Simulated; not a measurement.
Input and output of a single-point calculation on ScIn3N4, ordered on the wurtzite lattice (Cm) with 8 atoms a cell (a PAW code, PBE+SOC). Cell and atoms come from a relaxation with r2SCAN.

```yaml
crystal:
  lattice:
    - [6.4135136022, -1.7711435765, -0.0584765615]
    - [6.4135136022, 1.7711435765, -0.0584765615]
    - [-2.8640809253, 0.0, 5.4072930058]
  atoms:
    - { symbol: In, position: [0.0026771531, 0.0026771531, 0.333305185] }
    - { symbol: In, position: [0.2517695341, 0.2517695341, 0.919015033] }
    - { symbol: "N", position: [0.810120228, 0.810120228, 0.1503248385] }
    - { symbol: "N", position: [0.0596550187, 0.0596550187, 0.7264547824] }
    - { symbol: In, position: [0.4995967009, 0.4995967009, 0.8339437754] }
    - { symbol: Sc, position: [0.7531171573, 0.7531171573, 0.4211505248] }
    - { symbol: "N", position: [0.3065477576, 0.3065477576, 0.6341450868] }
    - { symbol: "N", position: [0.5665164502, 0.5665164502, 0.2316607741] }
kpoints:
  mp_grid: { grid: [8, 8, 6] }
  band_path:
    path:
      - [0.0, 0.0, 0.0]
      - [-0.2746522781, 0.2746522781, 0.0]
      - [0.2746522781, 0.7253477219, 0.0]
      - [0.5, 0.5, 0.0]
      - [0.5, 0.5, -0.5]
      - [0.2500472305, 0.7499527695, -0.5]
      - [-0.2500472305, 0.2500472305, -0.5]
      - [0.0, 0.0, -0.5]
      - [0.0, 0.5, -0.5]
      - [0.111979, 0.111979, 0.041667]
    npoints: 1
hamiltonian:
  xc: pbe
scf:
  occupations: { method: fermi_dirac, width: 0.02 }
  n_extra_bands: 12
magnetization:
  noncollinear: true
  spin_orbit: true
output:
  forces: true
  stress: true
  eigenvalues: true
  write_density: true
  write_potential: true
  elf: true
  volumetric_format: npy
```

The output follows, shortened, with numbered blanks.
```
Functional definition: PBE
Crystal: 8 atoms, lattice volume = 122.252 Å³
Basis set: ecut = 420 eV, 2361 PW (Γ)
Bands: 82, of which v1, the nominal top of the filled ones, is band 70 counted from 1 (69 counted from 0)
Symmetry: 2 space group operations + 2 with time reversal
Magnetic group: BNS 8.33 (UNI 40)
k-points: 114 of 384 (time reversal used)
Projection manifold: j_resolved (fully-relativistic pseudo-atomic orbitals)
NSCF: frozen V_eff on 10 k-points
SCF converged after 11 iterations
Magnetization: |M| = 0.0000 μB,  M = (+0.0000, +0.0000, +0.0000) μB
Free energy (F): -20473.676435 eV
[1]
--- Forces (eV/Å), atoms counted from 1 ---
[2]
--- Stress (GPa, compression-positive) ---
        3.317237       0.000000       0.065077
        0.000000       3.181108       0.000000
        0.065077       0.000000       3.232648
  P = ⅓ Tr σ = 3.2437 GPa (32.437 kbar)
--- Band table (eV; the first three rows and the last of 114) ---
[3]
```

The rows of the band table are 0: (0, 0, 0) = Γ, 1: (0, 0, 1/6), 2: (0, 0, 1/3), 113: (-1/2, -1/2, -1/2) = M₂.

Task: Give the withheld lines. They hold the Fermi energy and the band table, the forces.

Result:
```
[1]
Fermi energy:    9.404383 eV
[2]
  atom   1  In      0.00437      0.00000    -0.01855
  atom   2  In      0.02127      0.00000      0.00444
  atom   3  N     -0.09349      0.00000      0.08823
  atom   4  N       0.00466      0.00000      0.00204
  atom   5  In    -0.02736      0.00000      0.00142
  atom   6  Sc    -0.00927      0.00000      0.01116
  atom   7  N     -0.01499      0.00000    -0.14644
  atom   8  N       0.11481      0.00000      0.05779
[3]
  k-point 0: bands = […, 8.2242, 8.2242, 8.9020, 8.9020, 8.9290, 8.9290, 9.0033, 9.0033, 9.7650, 9.7650, 12.4631, 12.4631, 12.7282, 12.7282, …]
  k-point 1: bands = […, 8.3097, 8.3106, 8.3653, 8.3834, 8.9029, 8.9061, 8.9677, 8.9730, 10.4274, 10.4310, 12.6157, 12.6391, 12.7810, 12.8205, …]
  k-point 2: bands = […, 8.2217, 8.2276, 8.3280, 8.3323, 8.9297, 8.9332, 8.9586, 8.9645, 11.3629, 11.3707, 12.6695, 12.6850, 13.1815, 13.2154, …]
  k-point 113: bands = […, 8.1867, 8.1867, 8.5157, 8.5157, 8.5879, 8.5879, 8.7265, 8.7265, 11.9766, 11.9766, 12.2726, 12.2726, 13.6149, 13.6149, …]
```
The trailing digits, and the zero of the energies, depend on the potentials and thresholds.

Run as `dft run input.yaml --threads 4 --pin off --max-ram 6451MiB --backend cpu --events-out ev --progress --plain --runs-dir out`. It took 2.9 min on 4 threads of Arm Neoverse V2, with other jobs on the host, load about 0.8 per core; peak host memory 2.4 GiB.

Simulation only: non-magnetic, and no claim that this is the phase found in nature.
